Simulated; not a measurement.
input.yaml

```yaml
crystal:
  lattice:
    - [1.8693557159, -8.9499181357, 0.0]
    - [1.8693557159, 8.9499181357, 0.0]
    - [0.0, 0.0, 5.1270585813]
  atoms:
    - { symbol: As, position: [0.0670660088, 0.9329339912, 0.9169923254] }
    - { symbol: As, position: [0.5670660088, 0.4329339912, 0.5830076746] }
    - { symbol: As, position: [0.9329339912, 0.0670660088, 0.0830076746] }
    - { symbol: As, position: [0.4329339912, 0.5670660088, 0.4169923254] }
hamiltonian:
  xc: blyp
  pseudopotentials:
    kind: paw
    paw:
      As: "pseudopotentials/As.paw"
basis:
  ecutwfc: 420
  fft_grid_basis: typed
kpoints:
  mp_grid: { grid: [11, 11, 8], shift: [0, 0, 0] }
magnetization:
  spin_polarized: false
scf:
  occupations: { method: fermi_dirac, width: 0.1 }
output:
  write_density: true
  write_potential: true
  elf: true
  volumetric_format: npy
```

and its output:

```
Engine: dft, aarch64-unknown-linux-gnu
Pseudopotentials: kind: paw
Pseudopotential: As, paw, valence charge 15, recommended cutoff 420 eV (normal) 
Functional definition: BLYP
  parameter beta = 0.0042
  parameter a = 0.04918
  parameter b = 0.132
  parameter c = 0.2533
  parameter d = 0.349
  exchange = b88_x(beta = beta)
  correlation = lyp_c(a = a, b = b, c = c, d = d)
Crystal: 4 atoms, lattice volume = 171.557 Å³
Basis set: ecut = 420 eV, 3395 PW (Γ), exchange–correlation on 128×128×72 points (8 copies of the dense FFT grid, shifted against one another)
Bands: 36, of which v1, the nominal top of the filled ones, is band 30 counted from 1 (29 counted from 0)
Symmetry: 8 space group operations
Space group: Cmce (ITA 64), of the structure as read, at distance tolerance 5.6e-5 Å
k-points: 180 of 968
Non-local potential: As, projectors of the file, l = 0: 2, l = 1: 2, l = 2: 3, l = 3: 1
PAW form: soft (Blöchl's): semilocal exchange-correlation on the pseudo side does not see the compensation charge
PAW frozen core: As, regenerated for the run's functional, and the local potential with it (the file was generated under x = pbe(κ = 0.804, μ = 0.2195149727645171), c = pbe(β = 0.06672455060314922))
PAW one-centre angular grid: As, 590 points (default); XC on 64 Gauss nodes
Initial density: superposition of atomic densities (neutral atoms: chi_scale 0, normalization atom), corrected by the library's trained network
Initial wavefunctions: pseudopotential atomic-orbital guess
Functional: x = b88, c = lyp
SCF iter   1: F=—  HF=-19467.084233 eV  |F-HF|=—  |Δ(HF+E_count)|=         —  Δρ=4.31e-3  dr2=4.80e-2  ethr=1.77e-3  ⟨swp⟩=6.2  Hψ=24948  notcnv=0
SCF iter   2: F=—  HF=-19467.070521 eV  |F-HF|=—  |Δ(HF+E_count)|=   1.37e-2  Δρ=2.30e-3  dr2=1.22e-2  ethr=7.99e-5  ⟨swp⟩=2.0  Hψ=8559  notcnv=0
SCF iter   3: F=—  HF=-19467.066878 eV  |F-HF|=—  |Δ(HF+E_count)|=   3.64e-3  Δρ=2.75e-4  dr2=3.22e-4  ethr=2.04e-5  ⟨swp⟩=2.0  Hψ=8427  notcnv=0
SCF iter   4: F=—  HF=-19467.066845 eV  |F-HF|=—  |Δ(HF+E_count)|=   3.26e-5  Δρ=9.15e-5  dr2=2.84e-5  ethr=5.37e-7  ⟨swp⟩=3.0  Hψ=12267  notcnv=0
SCF iter   5: F=—  HF=-19467.066816 eV  |F-HF|=—  |Δ(HF+E_count)|=   2.92e-5  Δρ=3.02e-5  dr2=2.55e-6  ethr=4.73e-8  ⟨swp⟩=2.0  Hψ=11929  notcnv=0
SCF iter   6: F=—  HF=-19467.066813 eV  |F-HF|=—  |Δ(HF+E_count)|=   3.09e-6  Δρ=1.22e-5  dr2=2.55e-7  ethr=4.25e-9  ⟨swp⟩=2.0  Hψ=11880  notcnv=0
SCF iter   7: F=-19467.066813 eV  HF=-19467.066813 eV  |F-HF|=1.10e-9  |Δ(HF+E_count)|=   6.22e-8  Δρ=1.58e-6  dr2=5.90e-9  ethr=1.67e-10  ⟨swp⟩=4.3  Hψ=18344  notcnv=0
SCF 1 converged in 7 iterations: F = -19467.066813 eV  dr2 = 5.90e-9
WARN: The output density's exchange-correlation potential varies sharply where the density is thin. Do not read a vacuum level from v_tot or v_xc, or from such a field of the output density. On a cell that repeats whose density bears no net charge and no dipole along the vacuum's axis use v_es (v_loc + v_h of the components); under efield.dipole_correction with no amplitude use v_es + v_field, which holds any external_charges[].barrier, or the levels of the report's work_function block, which leave it out; under a non-zero efield.amplitude the vacuum is tilted and has no level; on a cell that repeats and bears such a dipole with no correction it is tilted too, and efield.dipole_correction with no amplitude gives each side of its ramp a level where efield: is served; in a cell that repeats whose density bears a net charge (total_charge, or a fill off its count) it is curved and has none; of a slab under crystal.periodic whose density bears no net charge use v_es, which has a level on each side, short of where the two are joined; of another it falls or rises all the way out and has none; of a slab beside external_charges read slab_vacuum_level instead, which it has where they leave it neutral. The grid or the basis barely resolves most such structure, and the values can differ between equally converged runs; as a rule a tighter scf.convergence.dr2_threshold does not remove it. Where the density itself ripples (under the LDA too) a higher basis.ecutwfc lessens it. The files hold the spikes' plane waves up to the density's cutoff. Files: v_tot_of_output_density and the like, and their columns of v_z.tsv (output.write_potential); v_xc_of_output_density and the like, and their columns of v_comp_z.tsv (output.write_potential_components). Measured: with its Gaussian average of σ = 0.25 Å subtracted twice, the exchange-correlation potential is over 0.1 eV at 15168 of the grid points where the equally averaged density (valence and model cores) is under 1e-3 e/Å³, and 5.67 eV at the most among them, at an averaged density of 4.1e-4 e/Å³. The input density's (outcome.potential() and, of a run that writes arrays, v_tot and v_xc) is over 0.1 eV, so measured, at 15168 points of its own thin density, 5.67 eV at the most. See output.write_potential in the manual, Limitations
SCF converged after 7 iterations
Free energy (F): -19467.066813 eV
Harris-Foulkes:  -19467.066813 eV  (|F-HF|=1.10e-9)
Internal energy: -19467.066184 eV  (E = F + TS)
E sigma→0 (E₀):  -19467.066498 eV
Entropy (-TS):   -0.000628 eV (-0.157 meV/atom)
Fermi energy:    3.366515 eV
--- Per-component energies (eV) ---
  E_band       = -1353.034241
  E_kinetic    = 408.478284
  E_local      = -13868.720040  (includes V_loc(G=0)·N_el)
  E_nonlocal   = -2692.611281
  E_hartree    = 7086.357598
  E_xc         = -309.811887
  E_vxc        = -305.788011  (∫ρ·V_xc dr)
  E_paw        = -7387.905284  (= ΣΔE_a)
  E_vpaw       = 932.887085  (= ΣTr[D̂ρ^β])
  E_aug_tail   = 0.000034  (compensation charges beyond the density's cutoff)
  E_ewald      = -2703.636086
  E_core_change = 0.782478  (= ΣΔE_core)
  E_smearing   = -0.000628  (= −TS)
  E_closure    = -0.000000  (closes the sum)
  Σ components = -19467.066813   (vs F -19467.066813, Δ=0.00e0)
--- Band table (eV; the first three rows and the last of 180) ---
  k-point 0: bands = ["-32.6518", "-32.6444", "-32.6228", "-32.6146", "-32.6040", "-32.5681", "-32.5626", "-32.5579", "-32.5548", "-32.5412", "-32.5378", "-32.5374", "-32.5342", "-32.5108", "-32.5060", "-32.5047", "-32.4873", "-32.4866", "-32.4844", "-32.4816", "-10.4448", "-8.6615", "-6.3572", "-3.5803", "-1.1667", "-0.1518", "0.6328", "1.8060", "1.9353", "2.8330", "4.0394", "5.1086", "5.1591", "5.8739", "7.3769", "7.7779"]
  k-point 1: bands = ["-32.6515", "-32.6446", "-32.6223", "-32.6149", "-32.6034", "-32.5713", "-32.5625", "-32.5581", "-32.5540", "-32.5409", "-32.5375", "-32.5351", "-32.5349", "-32.5118", "-32.5045", "-32.5044", "-32.4874", "-32.4867", "-32.4848", "-32.4824", "-10.3895", "-8.7421", "-6.3152", "-3.8207", "-0.9694", "0.0352", "0.6846", "1.8995", "1.9756", "2.4840", "4.3511", "4.9205", "5.1187", "5.8423", "7.4593", "7.5818"]
  k-point 2: bands = ["-32.6505", "-32.6452", "-32.6211", "-32.6155", "-32.6014", "-32.5782", "-32.5623", "-32.5587", "-32.5518", "-32.5403", "-32.5378", "-32.5376", "-32.5288", "-32.5135", "-32.5035", "-32.5019", "-32.4875", "-32.4870", "-32.4858", "-32.4845", "-10.2276", "-8.9688", "-6.1672", "-4.3512", "-0.5372", "0.5480", "0.8336", "1.7846", "1.8482", "2.3999", "4.3524", "4.8508", "5.1326", "5.8127", "7.1202", "7.3232"]
  k-point 179: bands = ["-32.6476", "-32.6476", "-32.6179", "-32.6179", "-32.5925", "-32.5925", "-32.5607", "-32.5607", "-32.5450", "-32.5450", "-32.5388", "-32.5388", "-32.5184", "-32.5184", "-32.5001", "-32.5001", "-32.4879", "-32.4879", "-32.4875", "-32.4875", "-9.6467", "-9.6467", "-5.4669", "-5.4669", "0.5720", "0.5720", "1.3271", "1.3271", "2.0840", "2.0840", "4.3361", "4.3361", "5.8273", "5.8273", "6.1723", "6.1723"]
```

Run time: the run behind this (4 atoms in its input) took 59 s (wall time) on 2 threads of Arm Neoverse N1. The host was shared, so the time is rough. The program was a development build.
